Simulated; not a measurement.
Structure: Sc2CCl2 as a MXene monolayer, at its r2SCAN minimum. The sheet's in-plane cell has a = 3.438 Å, b = 3.438 Å (γ = 120.0°), and its outermost atoms lie 5.78 Å apart along the normal. Around C lie 6 Sc at 2.33 Å; around Sc lie 3 C at 2.33 Å and 3 Cl at 2.59 Å; around Cl lie 3 Sc at 2.59 Å.

```
C Sc Cl
1.0
     3.43840    0.00000    0.00000
    -1.71920    2.97774    0.00000
     0.00000    0.00000   35.40371
C Sc Cl
1 2 2
Direct
  0.00000 0.00000 0.28246
  0.33333 0.66667 0.31715
  0.66667 0.33333 0.24777
  0.66667 0.33333 0.36411
  0.33333 0.66667 0.20080
```
Periodic in the plane only; c spans the vacuum.

The questions ask for values computed with a plane-wave code on this geometry. These are computed values for a spin-unpolarised cell that may be hypothetical; none is a measurement.

Given (12×12×1 mesh): LDA gives an indirect gap of 0.79 eV, from Γ to M; the least direct gap is 1.08 eV at M.

**Question.** What does PBE give for the gap (12×12×1 mesh)?

**Answer.** The PBE gap is indirect, 0.89 eV (Γ to M), below the direct gap of 1.17 eV at M. The gap differs by +0.10 eV from LDA's.

**Question.** How does the gap change from LDA to r2SCAN (12×12×1)?

**Answer.** The r2SCAN gap is indirect, 1.18 eV (Γ to M), below the direct gap of 1.48 eV at M. The gap differs by +0.39 eV from LDA's.

**Question.** Estimate the gap with HSE06 on 6×6×1.

**Answer.** With HSE06 the valence top lies at Γ and the conduction bottom at M, 1.71 eV higher; the smallest vertical gap, at M, is 2.07 eV. The gap differs by +0.92 eV from LDA's.

**Question.** Estimate the gap with PBE0 on 6×6×1.

**Answer.** With PBE0 the valence top lies at Γ and the conduction bottom at M, 2.41 eV higher; the smallest vertical gap, at M, is 2.77 eV. The gap differs by +1.62 eV from LDA's.

The meshes of the hybrids are coarse, so their gaps aren't converged to the digits shown.

Wall time of the runs with 5 atoms in the input: LDA single point, 4.2 s; PBE band structure, 6.1 s; r2SCAN single point, 11 s; PBE relaxation, 24 s; r2SCAN relaxation, 45 s; PBE0 single point, 2.4 min; HSE06 single point, 2.4 min. They ran on 4 threads of Arm Neoverse V1. Launch command: `dft run input.yaml --threads 4 --pin off --max-ram 5529MiB --backend cpu --events-out ev --progress --plain --runs-dir out`. Each time covers all that its run computed. The hosts were shared, so the times are rough. The program was a development build.
